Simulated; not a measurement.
Method: DFT PBE, scalar-relativistic, plane waves, PAW. All cells share a 420 eV cutoff and Γ-centred k meshes spaced at most about 0.3 Å⁻¹ (about 0.25 or finer for metals, 2π included). No spin polarisation.

These are static total energies at zero pressure.

Question: Which of these relaxed structures of Bi₅O₂ is the lowest in energy?
A. Space group I4/mmm (No. 139), tetragonal, a = 3.967 Å, c = 22.421 Å. Bi on a site of symmetry 4mm has 4 O at 2.36 Å, 12 Bi at 3.68–3.97 Å and 1 Bi at 4.33 Å; Bi on a second site of symmetry 4mm has 4 Bi at 3.41 Å, 4 Bi at 3.68 Å and 5 Bi at 3.90–3.97 Å; around Bi on a site of symmetry 4/mmm lie 8 Bi at 3.41 Å, 4 Bi at 3.97 Å and 2 Bi at 4.33 Å; O has 4 Bi at 2.36 Å and 4 O at 2.80 Å.
B. Space group I4/m (No. 87), tetragonal, a = 7.887 Å, c = 5.673 Å. Bi on a site of symmetry m has 2 O at 2.37 Å and 12 Bi at 3.45–3.90 Å; Bi on a site of symmetry 4/m has 4 Bi at 3.45 Å and 8 Bi at 3.75 Å; around O lie 4 Bi at 2.37 Å and 2 O at 2.84 Å.

Answer: A. The other, B, lies 63 meV/atom higher. Counting Bi atoms around O (those within 1.25 times the shortest such distance or 1.15 times the sum of covalent radii): A has O 4; B has O 4. Both come from invented guesses.

These runs have no spin–orbit coupling, which can matter for Bi. In I4/mmm, I4/m an odd number of electrons in the primitive cell allows no gap without spin; a larger cell or a magnetic state could open one. Cells relaxed within their symmetry can be saddle points. Some structure types and database cells were kept out of the candidates from the start, so a known form may be missing.
